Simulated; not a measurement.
The elements of this relaxed trial crystal are hidden behind letters.

```
lattice vectors (Å)
   3.9657    0.0000    0.0000
   0.0000    3.9657    0.0000
   0.0000    0.0000    3.1319
fractional positions
X 0.5000 0.5000 0.1809
Z 0.0000 0.5000 0.6529
Z 0.5000 0.0000 0.6529
```

Level of theory: DFT PBE, scalar-relativistic, plane waves, PAW. The final run on the 3-atom cell used 420 eV, a Γ-centred 12×12×14 mesh, 0.10 eV smearing and no spin polarisation.

```
Space group                                 : P4mm (No. 99)
Conventional cell                           : a = 3.966 Å, c = 3.132 Å
Volume per atom                             : 16.42 Å³
Density                                     : 5.32 g/cm³
Formation energy                            : +0.19 eV/atom
Gap on the 12×12×14 mesh of the 3-atom cell : 0 eV (a metal)
```

Energies are uncorrected and count from the elements' standard states at the same level.

Question: X is a d-block element of period 5 and Z is a p-block element of period 3. Which elements are they?

Answer: X = Mo, Z = P, so the formula is MoP2. Density times volume gives a mean mass of 5.32 × 16.42/1.6605 = 52.6 u per atom, and this set has 52.6 u. Among the elements that the hints allow, noble gases aside, only these give it. Mo has 8 P at 2.47–2.58 Å and 2 Mo at 3.13 Å; P has 4 Mo at 2.47–2.58 Å, 4 P at 2.80 Å and 2 P at 3.13 Å.

Symmetry constrained the relaxation, so the result can be a saddle point.

Wall-clock times with 3 atoms in the input, where recorded: PBE single point (2 runs), 1.8 to 7.4 s each; PBE cell relaxation (2 runs), 21 s to 2.4 min each. They ran on one thread of Arm Neoverse V2. Launch command: `dft run input.yaml --threads 1 --pin off --max-ram 2048MiB --backend cpu --events-out ev --progress --plain --runs-dir out`. This isn't a like-for-like benchmark. The hosts were shared with other jobs. The program was a development build.
